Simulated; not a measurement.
Theory: DFT PBE, scalar-relativistic, plane waves, PAW. Settings: cutoff 420 eV, Γ-centred meshes spaced at most about 0.3 Å⁻¹, and about 0.25 Å⁻¹ or finer for metals (2π included), Gaussian smearing. No spin polarisation.

Temperature and zero-point effects are left out.

Two forms of GeW were relaxed alike.

A.

```xyz
4
Lattice="3.2663 0.0000 0.0000 0.0000 3.2663 0.0000 0.0000 0.0000 5.8300" Properties=species:S:1:pos:R:3 pbc="T T T"
Ge    1.6332    0.0000    2.1147
Ge    0.0000    1.6332    3.7153
W     1.6332    0.0000    5.0082
W     0.0000    1.6332    0.8218
```

B.

```xyz
8
Lattice="5.0053 0.0000 0.0000 0.0000 5.0053 0.0000 0.0000 0.0000 5.0053" Properties=species:S:1:pos:R:3 pbc="T T T"
Ge    4.2392    4.2392    4.2392
Ge    1.7365    3.2687    0.7661
Ge    0.7661    1.7365    3.2687
Ge    3.2687    0.7661    1.7365
W     0.6826    0.6826    0.6826
W     3.1853    1.8200    4.3226
W     4.3226    3.1853    1.8200
W     1.8200    4.3226    3.1853
```

Question: Which would you expect to be lower, and how large is the difference?

Answer: A is lower, by 60 meV/atom. A has Ge and W ordered on bcc sites, space group P4/nmm (No. 129), 15.5 Å³/atom and no gap on its mesh; B has the FeSi (B20) type, space group P2_13 (No. 198), 15.7 Å³/atom and no gap. Counting Ge atoms around W (those within 1.25 times the shortest such distance or 1.15 times the sum of covalent radii, 1.27 where that leaves under three; a plus sign parts nearer from farther groups), A has W 4+2 and B has W 7. Even the lower one lies +0.07 eV/atom against the reference forms of the elements (uncorrected), so neither is stable at this level. In A, Ge has 4 W at 2.65 Å, 4 Ge at 2.81 Å, 2 W at 2.89–2.94 Å and 4 Ge at 3.27 Å; around W lie 4 Ge at 2.65 Å, 4 W at 2.83 Å, 2 Ge at 2.89–2.94 Å and 4 W at 3.27 Å. In B, Ge is surrounded by 4 W at 2.51–2.64 Å, 3 W at 2.79 Å and 6 Ge at 3.09 Å; around W lie 4 Ge at 2.51–2.64 Å, 3 Ge at 2.79 Å and 6 W at 3.07 Å. Both come from invented guesses.

Spin–orbit coupling, which can matter for W, is left out. Cells relaxed within their symmetry can be saddle points.
